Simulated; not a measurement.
# The valence band of AlN as photoemission sees it

What would valence photoemission of AlN look like, and what sets its shape?

Program: an electronic-structure code. Level of theory: DFT, PBE, plane-wave PAW, default files, scalar-relativistic, in the first sound run; inputs show where later runs differ. Results are calculated unless marked as measured.

The database entry behind the starting cell differs from later determinations by our own check (inner coordinate u about 0.002 short), so it need not match the best structure at ambient conditions.

## (1) Starting point

The structure is hexagonal, space group P6_3mc (No. 186). Conventional cell: a = 3.113 Å, b = 3.113 Å, c = 4.981 Å, α = 90.00°, β = 90.00°, γ = 120.00°. Al has 4 N at 1.89 Å nearest. N has 4 Al at 1.89 Å nearest. Farther neighbours and most contacts between anions are not listed.

## (2) Self-consistent run, DOS and bands

The base run gives the projected DOS, from which the spectra are built. The DOS is taken on a denser mesh than the density.

input.yaml reads:

```yaml
crystal:
  lattice:
    - [3.113, 0.0, 0.0]
    - [-1.5565, 2.695937082, 0.0]
    - [0.0, 0.0, 4.981]
  atoms:
    - { symbol: Al, position: [0.6666666667, 0.3333333333, 0.5] }
    - { symbol: Al, position: [0.3333333333, 0.6666666667, 0.0] }
    - { symbol: "N", position: [0.6666666667, 0.3333333333, 0.88] }
    - { symbol: "N", position: [0.3333333333, 0.6666666667, 0.38] }
kpoints:
  mp_grid: { grid: [12, 12, 6] }
  band_path:
    path:
      - [[0.0, 0.0, 0.0], [0.5, 0.0, 0.0], [0.333333, 0.333333, 0.0], [0.0, 0.0, 0.0], [0.0, 0.0, 0.5], [0.5, 0.0, 0.5], [0.333333, 0.333333, 0.5], [0.0, 0.0, 0.5]]
      - [[0.5, 0.0, 0.5], [0.5, 0.0, 0.0]]
      - [[0.333333, 0.333333, 0.5], [0.333333, 0.333333, 0.0]]
    npoints: 10
scf:
  occupations: { method: fermi_dirac, width: 0.02 }
  n_extra_bands: 12
hamiltonian:
  xc: pbe
  pseudopotentials: { kind: paw }
output:
  forces: true
  stress: true
  dos:
    projected: true
    de: 0.05
    e_range: [-36, 12]
    nscf_kmesh: { grid: [18, 18, 10] }
  fatbands: true
```

The run is started by

```bash
$ dft run input.yaml --threads 2 --pin off --max-ram 4096MiB --backend cpu --events-out ev --progress --plain --runs-dir out
```

Numbers of over 12 decimals in the logs are rounded to 6 here.

Log:

```text
scf.n_extra_bands = 12 over 8 filled bands (N_el = 16.0): the run solves 20 bands
Engine: dft, aarch64-unknown-linux-gnu
Pseudopotentials: kind: paw
Pseudopotential: Al, paw, valence charge 3, recommended cutoff 420 eV (normal), Al.paw
Pseudopotential: N, paw, valence charge 5, recommended cutoff 420 eV (normal), N.paw
Functional definition: PBE
  parameter kappa = 0.804
  parameter beta = 0.066725
  exchange = pbe_x(kappa = kappa, mu = beta*pi^2/3)
  correlation = pbe_c(beta = beta)
Crystal: 4 atoms, lattice volume = 41.803 Å³
Basis set: ecut = 420 eV, 809 PW (Γ), exchange–correlation on 48×48×72 points (8 copies of the dense FFT grid, shifted against one another)
Bands: 20, of which v1, the nominal top of the filled ones, is band 8 counted from 1 (7 counted from 0)
Symmetry: 12 space group operations
Space group: P63mc (ITA 186), of the structure as read, at distance tolerance 3.5e-5 Å
k-points: 76 of 864 (time reversal used)
Non-local potential: Al, projectors of the file, l = 0: 2, l = 1: 2, l = 2: 1
Non-local potential: N, projectors of the file, l = 0: 2, l = 1: 2, l = 2: 1
PAW form: soft (Blöchl's): semilocal exchange-correlation on the pseudo side does not see the compensation charge
PAW one-centre angular grid: Al, 110 points (default); XC on 64 Gauss nodes
PAW one-centre angular grid: N, 110 points (default); XC on 64 Gauss nodes
Initial density: superposition of atomic densities (neutral atoms: chi_scale 0, normalization atom), corrected by the library's trained network
Initial wavefunctions: pseudopotential atomic-orbital guess
Functional: x = pbe(κ = 0.804, μ = 0.219515), c = pbe(β = 0.066725)
SCF iter   1: F=—  HF=-1848.497642 eV  |F-HF|=—  |Δ(HF+E_count)|=         —  Δρ=8.48e-4  dr2=1.56e-4  ethr=1.77e-3  ⟨swp⟩=6.0  Hψ=8285  notcnv=0  defer=7
preconditioner: auto → none  [insulator: Δε(μ)=4.209 eV  Ē_g=17.777 eV  σ=0.020 eV  W_gap=1.00  n_scr=2 (ndim 8)  ℏωp=23.0 eV  f_vac=0.000  D(μ)=0.00/eV (n_scr^D=0)  ε∞_Penn≈2.7]
SCF iter   2: F=—  HF=-1848.497888 eV  |F-HF|=—  |Δ(HF+E_count)|=   2.46e-4  Δρ=4.07e-4  dr2=2.61e-5  ethr=9.78e-7  ⟨swp⟩=2.1  Hψ=2777  notcnv=0  defer=181
SCF iter   3: F=—  HF=-1848.497747 eV  |F-HF|=—  |Δ(HF+E_count)|=   1.41e-4  Δρ=4.83e-5  dr2=4.54e-7  ethr=1.63e-7  ⟨swp⟩=2.1  Hψ=1625  notcnv=0  defer=181
iter 4 did not close the SCF: its close was put off for the readings that it lacked (scf_convergence_deferred on its scf_iter line)
SCF iter   4: F=-1848.497748 eV  HF=-1848.497748 eV  |F-HF|=5.76e-9  |Δ(HF+E_count)|=   9.99e-7  Δρ=7.14e-6  dr2=1.02e-8  ethr=2.84e-9  ⟨swp⟩=2.2  Hψ=1726  notcnv=0  defer=181
iter 5 did not close the SCF: its close was put off for the readings that it lacked (scf_convergence_deferred on its scf_iter line)
SCF iter   5: F=-1848.497748 eV  HF=-1848.497748 eV  |F-HF|=1.21e-10  |Δ(HF+E_count)|=   7.25e-9  Δρ=8.20e-7  dr2=2.09e-10  ethr=6.40e-11  ⟨swp⟩=2.7  Hψ=1816  notcnv=0  defer=181
SCF iter   6: F=-1848.497748 eV  HF=-1848.497748 eV  |F-HF|=2.96e-12  |Δ(HF+E_count)|=  6.55e-11  Δρ=1.19e-7  dr2=2.80e-12  ethr=1.31e-12  ⟨swp⟩=4.7  Hψ=6367  notcnv=0
SCF 1 converged in 6 iterations: F = -1848.497748 eV  dr2 = 2.80e-12
  greatest PAW one-centre occupation: 0.788 electrons in one spin orbital (limit 2), on the N atom at site 3 (counted from 0), in its partial waves of l = 0
NSCF: frozen V_eff on 93 k-points
NSCF: frozen V_eff on 222 k-points
SCF converged after 6 iterations
Free energy (F): -1848.497748 eV
Harris-Foulkes:  -1848.497748 eV  (|F-HF|=2.96e-12)
Internal energy: -1848.497748 eV  (E = F + TS)
E sigma→0 (E₀):  -1848.497748 eV
Fermi energy:    9.232554 eV
--- Per-component energies (eV) ---
  E_band       = 30.374896
  E_kinetic    = 318.954258
  E_local      = -448.269658  (includes V_loc(G=0)·N_el)
  E_nonlocal   = 110.843363
  E_hartree    = 155.685171
  E_xc         = -203.726253
  E_vxc        = -215.995679  (∫ρ·V_xc dr)
  E_paw        = -1190.321552  (= ΣΔE_a)
  E_vpaw       = -46.527945  (= ΣTr[D̂ρ^β])
  E_aug_tail   = 0.000194  (compensation charges beyond the density's cutoff)
  E_ewald      = -591.663270
  E_smearing   = -0.000000  (= −TS)
  E_closure    = -0.000000  (closes the sum)
  Σ components = -1848.497748   (vs F -1848.497748, Δ=0.00e0)
--- Forces (eV/Å), atoms counted from 1 ---
  atom   1  Al    -0.00000000     0.00000000    -0.12923858
  atom   2  Al     0.00000000    -0.00000000    -0.12923858
  atom   3  N     -0.00000000    -0.00000000     0.12921657
  atom   4  N     -0.00000000     0.00000000     0.12921657
  max |Σ_I F_I| component: 4.40e-5 eV/Å
--- Stress (GPa, compression-positive) ---
        3.192054       0.000000      -0.000000
        0.000000       3.192054       0.000000
       -0.000000       0.000000       4.777584
  P = ⅓ Tr σ = 3.7206 GPa (37.206 kbar)
--- Band table (eV; the first three rows and the last of 76) ---
  k-point 0: bands = [... 4 lower, 6.2905, 6.9399, 6.9399, 7.1195, 11.3323, 13.7884, 17.7301, 18.2932, ... 8 higher]
  k-point 1: bands = [... 4 lower, 6.3319, 6.5210, 6.8938, 6.8938, 11.8238, 13.8548, 17.5576, 18.2601, ... 8 higher]
  k-point 2: bands = [... 4 lower, 6.4457, 6.4457, 6.7702, 6.7702, 12.7746, 13.9124, 17.2871, 18.3045, ... 8 higher]
  k-point 75: bands = [... 4 lower, 3.3008, 3.3008, 6.3417, 6.3417, 14.5522, 14.5522, 14.9884, 14.9884, ... 8 higher]
```

It took 8.7 s on 2 threads of Arm Neoverse V2, shared host; peak memory 0.35 GiB.

Numbers from this step:

* free energy: -1848.4977 eV
* Fermi energy: 9.233 eV
* symmetry operations: 12
* pressure: 3.721 GPa
* gap on the k-mesh: 4.213 eV
* zero of energy: valence-band maximum
* share of occupied states in no projected shell: 0.0072 of the occupied states in the window
* gap on the path: 4.213 eV
* least direct gap on the path: 4.213 eV
* valence top on path: 0 eV

The electronic bands at the labelled points (eV, zero at the valence-band maximum; v1 is the highest filled band, c1 the lowest empty one):

```csv
point,v4,v3,v2,v1,c1,c2
Γ,-0.83,-0.18,-0.18,0.00,4.21,6.67
halfway,-2.43,-1.53,-0.43,-0.38,6.21,7.62
M,-3.32,-2.05,-1.76,-0.66,5.82,5.84
halfway,-3.07,-2.97,-1.85,-1.49,5.53,7.16
K,-3.75,-2.41,-2.37,-2.37,5.07,8.37
halfway,-3.34,-1.66,-0.86,-0.59,6.85,7.47
Γ,-0.83,-0.18,-0.18,0.00,4.21,6.67
halfway,-0.74,-0.74,-0.28,-0.28,5.17,6.79
A,-0.51,-0.51,-0.51,-0.51,6.47,6.47
halfway,-1.57,-1.57,-1.01,-1.01,6.55,6.55
L,-1.43,-1.43,-1.35,-1.35,5.33,5.33
halfway,-2.71,-2.71,-0.91,-0.91,6.18,6.18
H,-3.82,-3.82,-0.78,-0.78,7.43,7.43
halfway,-1.80,-1.80,-1.19,-1.19,6.74,6.74
A,-0.51,-0.51,-0.51,-0.51,6.47,6.47
jump to L,-1.43,-1.43,-1.35,-1.35,5.33,5.33
halfway,-2.55,-1.88,-1.18,-0.90,5.09,5.92
M,-3.32,-2.05,-1.76,-0.66,5.82,5.84
jump to H,-3.82,-3.82,-0.78,-0.78,7.43,7.43
halfway,-4.41,-2.90,-1.46,-1.46,5.91,8.22
K,-3.75,-2.41,-2.37,-2.37,5.07,8.37
```

Of the projections kept (Al s, Al p, N s, N p, not projected), the largest for each band there; the rest of the weight can lie on other orbitals:

```csv
point,v4,v3,v2,v1,c1,c2
Γ,N p 0.90,N p 0.97,N p 0.97,N p 0.97,Al s 0.49,Al s 0.37
M,N p 0.73,N p 0.79,N p 0.76,N p 0.92,Al p 0.57,Al p 0.48
K,N p 0.68,N p 0.84,N p 0.77,N p 0.77,Al p 0.64,Al p 0.49
Γ,N p 0.90,N p 0.97,N p 0.97,N p 0.97,Al s 0.49,Al s 0.37
A,N p 0.94,N p 0.94,N p 0.94,N p 0.94,N s 0.35,N s 0.35
L,N p 0.83,N p 0.83,N p 0.86,N p 0.86,Al p 0.60,Al p 0.60
```

The electronic bands as a text plot (rows in eV):

```
    8.1 |   +       ++++  ++                                 ++++
    7.5 | ++       +    ++  +                  +
    6.9 |+   +    +      +   ++++++ ++        + ++++++++     +
    6.3 |    +++        + +       ++  ++     +          +     +
    5.7 |   +   ++++   +   +     +      ++ ++            ++++  +
    5.1 | ++        +++     +   +         +              ++     +
    4.5 |+                   +++
    3.9 |
    3.3 |
    2.7 |
    2.1 |
    1.5 |
    0.9 |
    0.3 |
   -0.3 |******           **********                   **
   -0.9 |*** *****       * ******* *****   ******** **** *****
   -1.5 | **** *****   **** *        ******        ***   * ** **
   -2.1 |  ** ********** * *     *         *       *      ***   *
   -2.7 |   **    ***** * *       *         *     *       *    **
   -3.3 |     * ****  **           ***       *   *   ****  ****
   -3.9 |    * ***********        *   *       ***   *       **  *
   -4.5 |    **        ***       *     *           *       * ****
   -5.1 |      ** *****   *             **   ******      **
   -5.7 |****    *         ******         ***            ****
         Γ      M    K        Γ   A       L    H       A|L M|H  K
```

The DOS has structure finer than the step of the table below, so its rows give means over 2 eV, whole bins alone (the curve runs from -16.6 to 14.1 eV). Peaks (eV: height): total -12.5: 4.81, -0.8: 5.10, 11.8: 4.04, 12.4: 4.89; N 2p -4.8: 2.17, -0.8: 4.56, 12.4: 0.704; Al 3p -12.5: 1.21, 6.1: 1.16, 11.8: 1.33, 12.4: 1.73; N 2s -12.5: 3.53; Al 3s -4.9: 0.468, 9.8: 0.679, 11.8: 1.25, 12.4: 1.13.

Table of DOS by E, zero at the valence-band maximum; means over each step; values in states/eV/cell:

```csv
E (eV),total,N 2p,Al 3p,N 2s,Al 3s
-14,1.04,0.00996,0.292,0.589,0.143
-12,0.953,0.00301,0.244,0.670,0.0318
-10,0,0,0,0,0
-8,0,0,0,0,0
-6,0.498,0.311,0.0960,0.0109,0.0789
-4,1.76,1.17,0.281,0.0858,0.209
-2,2.52,2.03,0.346,0.0344,0.0833
0,1.22,1.11,0.0839,0.00285,0.00694
2,0,0,0,0,0
4,0.0144,0.00113,0.00183,0.00621,0.00485
6,1.48,0.189,0.768,0.243,0.0842
8,1.14,0.182,0.472,0.130,0.171
10,1.61,0.236,0.613,0.0552,0.334
12,2.73,0.345,0.977,0.0440,0.690
```

This run's widths, added to any smearing of the DOS itself: Gaussian 0.45 eV, Lorentzian 0.1 eV plus 0.05 an eV of depth. Table of intensity by binding energy, zero at the valence-band maximum; values in % of the maximum within 13 eV:

```csv
binding energy (eV),40.8 eV,1253.6 eV,1486.7 eV,5414.7 eV
-1,1.25,0.423,0.404,0.350
0,13.2,2.07,1.83,0.952
1,98.9,16.5,14.7,8.09
2,58.0,14.8,13.8,11.1
3,36.3,14.7,14.3,14.1
4,31.4,19.2,19.1,20.8
5,39.4,24.0,24.0,27.8
6,5.39,3.59,3.59,4.12
7,1.25,1.33,1.33,1.41
8,0.733,1.32,1.32,1.36
9,0.617,1.79,1.79,1.82
10,0.726,3.02,3.02,3.05
11,1.32,6.91,6.91,6.93
12,5.73,33.4,33.3,33.1
13,16.4,96.8,96.8,97.2
14,7.48,44.4,44.6,46.3
15,2.62,15.9,16.0,17.1
16,0.777,4.40,4.43,4.64
```

Maxima picked by a test of local sharpness, so broad peaks and shoulders can be missing; peaks within 0.45 eV of a curve's cut are left out. Valence peaks, by row:

```csv
photon energy (eV),binding energy (eV),height (% of the maximum within 13 eV),main shell,its share (%)
40.8,12.83,16.92,N 2s,89.73
40.8,4.781,42.49,N 2p,93.01
40.8,0.9312,100,N 2p,98.85
1254,12.83,100,N 2s,93.15
1254,4.781,26.1,Al 3s,50.48
1254,1.081,16.62,N 2p,63.95
1487,12.83,100,N 2s,93.09
1487,4.781,26.1,Al 3s,53.92
1487,1.081,14.87,N 2p,59.92
5415,12.83,100,N 2s,91.72
5415,4.781,29.93,Al 3s,72.57
```

The intensity has structure finer than the step of the table below, so its rows give means over 1 eV, whole bins alone (the curve runs from -16.6 to 1.39 eV). Peaks (eV: height): Al K-beta -12.9: 99.9, -4.8: 76.2, -1.6: 87.5; Al K-beta, E along x -12.9: 99.8, -4.8: 76.1, -1.8: 94.5; Al K-beta, E along y -12.9: 99.8, -4.8: 76.1, -1.8: 94.5; Al K-beta, E along z -12.9: 100, -4.8: 76.6, -1.1: 84.6; Al L2,3 -13.3: 41.6, -4.8: 99.5.

Shapes are the site's partial DOS without matrix elements, which overweights lines from ligand s bands. The intensity by emission energy less the core level's binding energy, zero at the valence-band maximum; means over each step; 7 of 9 lines; values in % of the unpolarised maximum:

```csv
emission energy less the core level's binding energy (eV),Al K-beta,"Al K-beta, E along x","Al K-beta, E along y","Al K-beta, E along z","Al L2,3",N K,"N K, E along x"
-16,8.03,8.01,8.01,8.08,4.16,0.0865,0.0859
-15,23.4,23.3,23.3,23.7,19.1,0.160,0.158
-14,60.1,60.0,60.0,60.2,36.4,0.334,0.327
-13,93.8,93.8,93.8,93.8,35.4,0.401,0.389
-12,46.4,46.7,46.7,45.6,9.21,0.226,0.221
-11,12.6,12.7,12.7,12.4,2.36,0.205,0.204
-10,6.01,6.03,6.03,5.97,1.29,0.260,0.259
-9,4.22,4.22,4.22,4.21,1.02,0.370,0.368
-8,4.13,4.12,4.12,4.16,1.13,0.599,0.593
-7,6.23,6.14,6.14,6.42,2.03,1.25,1.23
-6,22.4,21.9,21.9,23.4,16.4,7.30,7.03
-5,67.7,67.8,67.8,67.7,84.2,33.8,33.1
-4,59.7,58.0,58.0,63.1,56.8,31.2,31.7
-3,65.7,65.9,65.9,65.2,36.9,36.6,36.7
-2,82.3,89.6,89.6,67.7,27.5,59.2,64.0
-1,73.3,72.3,72.3,75.2,14.6,88.6,85.6
0,17.7,16.9,16.9,19.3,1.43,22.2,20.8
```

Shapes are the site's partial DOS without matrix elements, which overweights lines from ligand s bands. Emission peaks, by row:

```csv
line,energy (eV),height (%)
Al K-beta,-12.93,100
Al K-beta,-4.831,76.35
Al K-beta,-1.581,87.55
"Al K-beta, E along x",-12.93,99.89
"Al K-beta, E along x",-4.831,76.29
"Al K-beta, E along x",-1.781,94.58
"Al K-beta, E along y",-12.93,99.89
"Al K-beta, E along y",-4.831,76.29
"Al K-beta, E along y",-1.781,94.58
"Al K-beta, E along z",-12.93,100.2
"Al K-beta, E along z",-4.781,76.71
"Al K-beta, E along z",-3.131,66.68
"Al K-beta, E along z",-1.131,84.68
"Al L2,3",-13.33,41.66
"Al L2,3",-4.831,100
N K,-4.781,40.25
N K,-0.9312,100
"N K, E along x",-4.831,38.88
"N K, E along x",-0.9812,94.77
"N K, E along y",-4.831,38.88
"N K, E along y",-0.9812,94.77
"N K, E along z",-4.781,43
"N K, E along z",-0.9312,110.5
```

Broadened DOS, unweighted empty DOS against E, zero at the valence-band maximum; read off at these points:

```csv
E (eV),"broadened DOS, unweighted empty DOS (states/eV/cell)"
3.50,0
4.00,0.00148
4.50,0.0283
5.00,0.238
5.50,1.10
6.00,1.93
6.24,2.08
6.50,1.93
7.00,1.37
7.50,0.933
8.00,0.693
8.50,1.36
9.00,1.99
9.50,2.15
9.74,2.37
10.00,1.93
10.50,0.568
11.00,2.05
11.50,3.00
11.74,3.25
12.00,2.99
12.50,2.73
13.00,1.67
```

Recipe: projected DOS times atomic cross section and asymmetry factor (unpolarised light, 90° from the beam), occupied states only, Fermi edge at 300 K, a Lorentzian width of 0.1 eV growing by 0.05 eV per eV of binding energy, and a resolution of 0.45 eV. Curves are cut 10 eV under the photon energy, above any shell that the free atom's threshold puts out of reach, or at the lower edge of the window: 16.6 eV at 40.8 eV, 16.6 eV at 1253.6 eV, 16.6 eV at 1486.7 eV and 16.6 eV at 5414.7 eV. Matrix elements of the solid and inelastic losses aren't modelled, nor non-dipole terms, which matter above 3 keV.

Share of each shell in the spectrum's area (%), by photon energy:

```csv
shell,40.8 eV,1253.6 eV,1486.7 eV,5414.7 eV
Al 3s,1.3,15.8,17.0,26.4
Al 3p,1.8,4.3,3.9,1.6
N 2s,11.2,70.1,70.8,69.9
N 2p,85.8,9.9,8.3,2.1
```

At this lattice the functional leaves a pressure of 3.7 GPa, which widens the bands against the functional's own equilibrium.

(Part 1 of 4 ends here.)

[Logs are printed without paths, hosts, clocks, repeated set-up lines and the standing remarks that a program may print on its own settings, such as how far it seeks lower states.]

[Hosts, paths, dates, database ids (printed as entryN), source tags and the programs' standing remarks are cut or masked in the printed files.]

[Maps of the electrostatic potential energy from the program leave out the sawtooth potential of an applied field or a dipole correction, so their vacuum need not be flat; work functions include it.]

[Peak lists hold at most the 14 tallest peaks of each spectrum; further lines can be left out.]
